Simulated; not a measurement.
# NiBi in the zincblende structure

The computed numbers are results of PBE, scalar-relativistic (collinear spin) in a plane-wave PAW code at 420 eV, 12×12×12 k-mesh, Gaussian smearing of 0.05 eV; PAW files: the program's generated set soft_2.

```
CELL_PARAMETERS angstrom
0.00000 2.95628 2.95628
2.95628 0.00000 2.95628
2.95628 2.95628 0.00000
ATOMIC_POSITIONS crystal
Ni 0.00000 0.00000 0.00000
Bi 0.25000 0.25000 0.25000
```

The structure was built from a prototype; whether the compound forms in it isn't claimed.

Magnetic state: non-magnetic, site spin moments none.

The geometry was relaxed with PBE and stays fixed; the gap of the first row includes a band path, the others are on their meshes. A negative pressure means that the level wants a smaller cell.

```csv
level,k-mesh,gap (eV),P (GPa),rough cost (core-min)
PBE,12×12×12,metal,0.0,–
```

(1) One more run on this cell gave a gap of zero (metallic), a pressure of -2.2 GPa. Which level was it?
A. LDA (12×12×12)
B. PBEsol (12×12×12)
C. r²SCAN (12×12×12, 500 eV)
D. PBE with spin–orbit coupling, moments started along [001] (12×12×12)

(2) One more run on this cell gave a gap of zero (metallic), a pressure of -3.4 GPa. Which level was it?
A. LDA (12×12×12)
B. PBEsol (12×12×12)
C. r²SCAN (12×12×12, 500 eV)
D. PBE with spin–orbit coupling, moments started along [001] (12×12×12)

Answers:

(1) C.

(2) B.

The levels offered and not asked for:
```json
{"level": "PBE with spin–orbit coupling, moments started along [001]", "k-mesh": "12×12×12", "gap (eV)": "metal", "P (GPa)": "0.3", "rough cost (core-min)": "6"}
{"level": "LDA", "k-mesh": "12×12×12", "gap (eV)": "metal", "P (GPa)": "-5.6", "rough cost (core-min)": "–"}
```

**Why the levels differ.**

To first order a pressure P at this geometry moves the equilibrium volume by ΔV/V ≈ P/B0, with B0 = 60 GPa from PBE's equation of state: PBE with spin–orbit coupling 0.31/59.9 = +0.5 %, about 26.0 Å³/atom; r²SCAN −2.20/59.9 = −3.7 %, about 24.9 Å³/atom; PBEsol −3.39/59.9 = −5.7 %, about 24.4 Å³/atom; LDA −5.57/59.9 = −9.3 %, about 23.4 Å³/atom (from 25.84). These are estimates, not relaxations, and those over 6 % overshoot where the cell shrinks, since it stiffens.

The pressures rise from LDA over PBEsol to PBE. The gradient terms favour an uneven density and so weaken the binding; PBEsol's are smaller than PBE's, and LDA has none.

Pressures are a third of the stress tensor's trace; costs are rough, on shared cores (Arm Neoverse V2).
